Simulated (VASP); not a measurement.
AlAs:

```
Al As
1.0
     4.00698    0.00000    0.00000
    -2.00349    3.47015    0.00000
     0.00000    0.00000    6.58414
Al As
2 2
Direct
  0.33333 0.66667 0.00026
  0.66667 0.33333 0.50026
  0.33333 0.66667 0.37474
  0.66667 0.33333 0.87474
```

The cell was built by a generator and needn't be a form met in nature.

Base run:

- Program: VASP 6.6.1
- Functional: r2SCAN
- Potentials or basis: VASP PAW PBE potentials, release 64 (Al, As)
- Cutoff: 520 eV
- k mesh: 6 × 6 × 4
- Occupations: gaussian, width 0.01 eV
- Spin: no spin polarisation

Its results: band gap on the k mesh 2.12 eV, indirect (least direct gap 2.28 eV); pressure 0.0 GPa.

The run is repeated on the same cell with these changes: functional from r2SCAN to PBE; further incar settings from ALGO = Normal; EDIFF = 1e-06; NBANDS = 16 to ALGO = Fast; EDIFF = 1e-07; NBANDS = 16. What comes out?

Band gap on the k mesh 1.74 eV, indirect (least direct gap 1.77 eV); pressure 2.1 GPa.

Caveats: the PAW data sets were made with another functional, which shifts forces and pressure a little (some runs).

A k mesh can miss the band edges.

Wall time of the runs with 4 atoms in the input: PBE single point, 49 s; r2SCAN single point, 3.5 min. They ran on one MPI rank of AMD EPYC 7R43 (Zen 3). Launch command: `mpirun -np 1 vasp_std > vasp.out`. The times give a sense of scale, and aren't a controlled comparison. The hosts were shared with other jobs.
